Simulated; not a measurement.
The calculation used DFT PBE, scalar-relativistic, plane waves, PAW. Settings: cutoff 420 eV, Γ-centred meshes spaced at most about 0.3 Å⁻¹, and about 0.25 Å⁻¹ or finer for metals (2π included), Gaussian smearing. No spin polarisation.

These are static total energies at zero pressure.

Problem. Which of these relaxed structures of Zr₃PdSe₄ is the lowest in energy?
A.

```xyz
8
Lattice="7.1626 0.0000 0.0000 -3.5813 6.2030 0.0000 0.0000 0.0000 3.6513" Properties=species:S:1:pos:R:3 pbc="T T T"
Zr   -1.6870    3.1613    0.0000
Zr    0.0000    6.0833    0.0000
Zr    1.6870    3.1613    0.0000
Pd    0.0000    0.0000    0.0000
Se   -1.7945    5.1714    1.8256
Se    0.0000    2.0632    1.8256
Se    3.5813    2.0677    1.8256
Se    1.7945    5.1714    1.8256
```

B.

```xyz
8
Lattice="2.3684 1.3674 7.7218 -2.3684 1.3674 7.7218 0.0000 -2.7348 7.7218" Properties=species:S:1:pos:R:3 pbc="T T T"
Zr    0.0000    0.0000    5.9042
Zr    0.0000    0.0000   17.2612
Zr    0.0000    0.0000   11.5827
Pd    0.0000    0.0000    0.0000
Se    0.0000    0.0000   14.3374
Se    0.0000    0.0000    3.0561
Se    0.0000    0.0000   20.1093
Se    0.0000    0.0000    8.8280
```

C.

```xyz
8
Lattice="3.8724 -5.4766 0.0000 3.8724 5.4766 0.0000 0.0000 0.0000 3.8887" Properties=species:S:1:pos:R:3 pbc="T T T"
Zr    1.9362    2.7383    1.9444
Zr    1.9362   -2.7383    1.9444
Zr    3.8724    0.0000    0.0000
Pd    0.0000    0.0000    0.0000
Se    3.8724    2.7846    0.0000
Se    3.8724   -2.7846    0.0000
Se    5.8449    0.0000    1.9444
Se    1.8998    0.0000    1.9444
```

D.

```xyz
8
Lattice="-3.3548 3.3548 3.3548 3.3548 -3.3548 3.3548 3.3548 3.3548 -3.3548" Properties=species:S:1:pos:R:3 pbc="T T T"
Zr    3.3548    0.0000    0.0000
Zr    0.0000    3.3548    0.0000
Zr    0.0000    0.0000    3.3548
Pd    0.0000    0.0000    0.0000
Se   -1.4928    1.4928    1.4928
Se    1.4928   -1.4928    1.4928
Se    1.4928    1.4928   -1.4928
Se    1.8620    1.8620    1.8620
```

Solution. A. The next of these, B, lies 23 meV/atom higher. Forms: A P-6m2; B R-3m; D I-43m; C Cmmm. Counting Se atoms around Pd and Zr (those within 1.25 times the shortest such distance or 1.15 times the sum of covalent radii, 1.27 where that leaves under three; a plus sign parts nearer from farther groups): A has Zr 6, Pd 6; B has Zr 8, Pd 8; D has Zr 8, Pd 4+4; C has Zr 6, Pd 6. All come from invented guesses.

The k mesh leaves some 4 meV/atom of noise in the energy of each metallic cell. Cells relaxed within their symmetry can be saddle points. Some structure types and database cells were kept out of the candidates from the start, so a known form may be missing.
